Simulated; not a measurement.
# Choice of functional: LiF

```yaml
crystal:
  lattice:
    - [0.00000, 2.03405, 2.03405]
    - [2.03405, 0.00000, 2.03405]
    - [2.03405, 2.03405, 0.00000]
  atoms:
    - { symbol: Li, position: [0.00000, 0.00000, 0.00000] }
    - { symbol: F, position: [0.50000, 0.50000, 0.50000] }
```

Atom numbers follow the list: Li1, F2.

Conventional cell: a = 4.068 Å, b = 4.068 Å, c = 4.068 Å, α = 90.00°, β = 90.00°, γ = 90.00°. Li (atom 1) is surrounded by 6 F at 2.03 Å. Around F (atom 2) lie 6 Li at 2.03 Å.

The cell was built from the rocksalt type and relaxed in the same program, and has space group Fm-3m; it needn't be a known or the stable phase.

One fixed cell is solved with several functionals by full-potential LAPW, scalar-relativistically. A positive pressure means that the functional wants a larger cell.

Numerical set-up: a Γ-centred 14×14×14 k mesh, Fermi–Dirac smearing of 0.03 eV, basis error target 0.5 meV/atom, no spin polarisation.

```
setting  P (GPa)  gap over the k mesh and a high-symmetry path (eV)  lowest level at Γ above −25 eV, from the valence-band top or, without a gap, the Fermi level (eV)
    PBE        ?                                               8.81                                                                                             -19.89
    LDA    -8.00                                                  ?                                                                                             -19.50
 PBEsol    -3.07                                               8.64                                                                                             -19.78
 r²SCAN    -4.01                                               9.79                                                                                             -21.03
```

Task: Give the missing entry: row "LDA", column "gap over the k mesh and a high-symmetry path (eV)".

Result: 8.56.

Task: What belongs in the row "PBE", column "P (GPa)"?

Result: -0.09.

Timing: 4 timed runs behind this (inputs of 2 atoms) took 8.2 to 10 s of wall time each, on one thread (processor not recorded). Launch command of the longest: `dft run input.yaml --threads 1 --pin off --max-ram 2048MiB --backend cpu --events-out ev --progress --plain --runs-dir out`. The program was a development build.
